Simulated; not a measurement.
**Questions on the electronic state of SrCoO$_{3}$**

The cell (5 atoms) is SrCoO$_{3}$ as a test cell of our own (not relaxed).

```xyz
5
Lattice="3.7440 0.0000 0.0000 0.0000 3.7440 0.0000 0.0000 0.0000 3.7440" Properties=species:S:1:pos:R:3 pbc="T T T"
Sr    0.0000    0.0000    0.0000
Co    1.8720    1.8720    1.8720
O     1.8720    1.8720    0.0000
O     1.8720    0.0000    1.8720
O     0.0000    1.8720    1.8720
```

Atoms are numbered from 1 in the order listed.

Computed with DFT, PBE+U, norm-conserving potentials, plane waves, scalar-relativistic (development build ahead of 0.2.0).

```json
{
 "Hubbard term (Dudarev form)": "U − J = 3.3 eV on Co d",
 "Plane-wave cutoff": "1306 eV",
 "k-point mesh": "6×6×6 (Γ-centred)",
 "Occupations": "Gaussian smearing, 0.1 eV"
}
```

The total moment includes the space between the atomic spheres.

A static U favours moments and orbital order; the result depends on U and need not be the measured state. With one magnetic atom in the cell its copies can only be parallel; orders in a larger cell may lie lower.

The mesh is too coarse to rank close states of a metal with certainty: differences of some tens of meV/atom may change, at times in sign.

Only collinear orders within this cell were tried; the true ground state may need a larger cell. No run without spin polarisation was made.

Plain SCF: the run stops at the first self-consistent solution. The standard search may also try other magnetic orders and fillings, and need not reach the lowest state. With a search on, the program may also reshape the start on open shells. Ends within 0.2 meV/atom and 0.1 μB count as one state.

Q: Predict the lowest-energy solution among 4 converged runs.

A: Spin-polarised, site moments Co2 1.71, O3 0.03, O4 0.01, O5 0.03 μB, total 1.94 μB per cell. It was reached from: standard search for lower states [Co2 3.00 μB].

Q: A run starts from: occupation matrices typed (Co2 up diagonal 0.9 0.95 0.95 0.6 0.95, Co2 down diagonal 0.3 0.9 0.3 0.3 0.9), plain SCF [spin density started apart from these, at Co2 3.00 μB]. What does it converge to?

A: It converges in 25 iterations to a state 11.1 meV/atom above the lowest: spin-polarised, site moments Co2 1.72, O3 0.05, O4 0.05, O5 0.01 μB, total 2.00 μB per cell.

Run times: of two timed runs behind this (PBE+U single point; inputs of 5 atoms), the shorter needed 68 s of wall time and the longer 13 min, on 2 threads (processor not recorded).
